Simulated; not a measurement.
# ZnS (P6_3mc): from the first guess to the electronic structure

Task: find the zero-pressure cell of ZnS (P6_3mc) and describe its electrons.

Method: DFT PBEsol, scalar-relativistic, plane waves, PAW.

1 further run of the same task is left out (it didn't finish).

## Step 1: The system as given

Symmetry: P6_3mc, No. 186, hexagonal system. Conventional cell: a = 3.824 Å, b = 3.824 Å, c = 6.255 Å, α = 90.00°, β = 90.00°, γ = 120.00°. Around Zn (site symmetry 3m) lie 4 S at 2.32 to 2.41 Å. S (site symmetry 3m) has 4 Zn at 2.32 to 2.41 Å as nearest neighbours.

As a file:

```xyz
4
Lattice="3.8237 0.0000 0.0000 -1.9118 3.3114 0.0000 0.0000 0.0000 6.2547" Properties=species:S:1:pos:R:3 pbc="T T T"
Zn    0.0000    2.2076    0.0000
Zn    1.9118    1.1038    3.1274
S     0.0000    2.2076    2.4081
S     1.9118    1.1038    5.5354
```

## Step 2: Relaxing cell and atoms

input.yaml

```yaml
crystal:
  lattice:
    - [3.8236600001, 0.0, 0.0]
    - [-1.9118300001, 3.3113866955, 0.0]
    - [0.0, 0.0, 6.2547111156]
  atoms:
    - { symbol: Zn, position: [0.3333333333, 0.6666666667, 0.0] }
    - { symbol: Zn, position: [0.6666666667, 0.3333333333, 0.5] }
    - { symbol: S, position: [0.3333333333, 0.6666666667, 0.385] }
    - { symbol: S, position: [0.6666666667, 0.3333333333, 0.885] }
basis:
  ecutwfc: 420
  ecutrho_ratio: 4
kpoints:
  mp_grid: { grid: [10, 10, 6] }
hamiltonian:
  xc: pbesol
scf:
  occupations: { method: gaussian, width: 0.05 }
output:
  forces: true
  stress: true
  eigenvalues: true
relax:
  f_tol: 0.01
  max_steps: 60
  cell: { stress_tol: 0.04 }
```

After this run come: A single point with the electronic structure.

**Question.** What will these runs give? Wanted: space group; conventional cell; volume; pressure; gap.

As calculated:

```
         quantity                                                                       value
      space group                                                            P6_3mc (No. 186)
conventional cell  a = 3.782 Å, b = 3.782 Å, c = 6.210 Å, α = 90.00°, β = 90.00°, γ = 120.00°
           volume                                                              19.226 Å³/atom
         pressure                                                                   -0.01 GPa
              gap                                                 2.15 eV on the path, direct
```

In words: Over the one relaxation shown the cell moved from 19.80 to 19.23 Å³/atom, a change of -2.9 %, where the pressure is zero within 0.01 GPa. The gap on the path is direct, 2.15 eV, with the valence top at Γ and the conduction bottom at Γ; the top 0.5 eV of the valence band is led by S 3p (90 % of the projected weight), the lowest 1.5 eV of the conduction band by Zn 4s (61 % of the projected weight, then S 3p with 22 %). It is the Kohn-Sham gap of a semilocal functional; such gaps usually fall short of measured ones. A measured lattice constant c of ZnS is 6.2576 Å (300 K; a printed reference work, data compilation); the calculated 6.210 Å misses it by -0.8 %. A measured gap of ZnS is 3.911 eV (direct; 4 K; a printed reference work, monograph); the calculated 2.15 eV misses it by -44.9 %.

**Sources of the measured values.**

From a printed reference work, data compilation, for a bulk crystal of ZnS at 300 K: lattice constant c 6.2576 Å.

From a printed reference work, monograph, for a bulk crystal of ZnS at 4 K: band gap 3.911 eV (direct).

Wall-clock times with 4 atoms in the input: PBEsol cell relaxation, 23 s; PBEsol single point, 24 s. They ran on 4 threads (processor not recorded). The times give a sense of scale, and aren't a controlled comparison. The program was a development build.
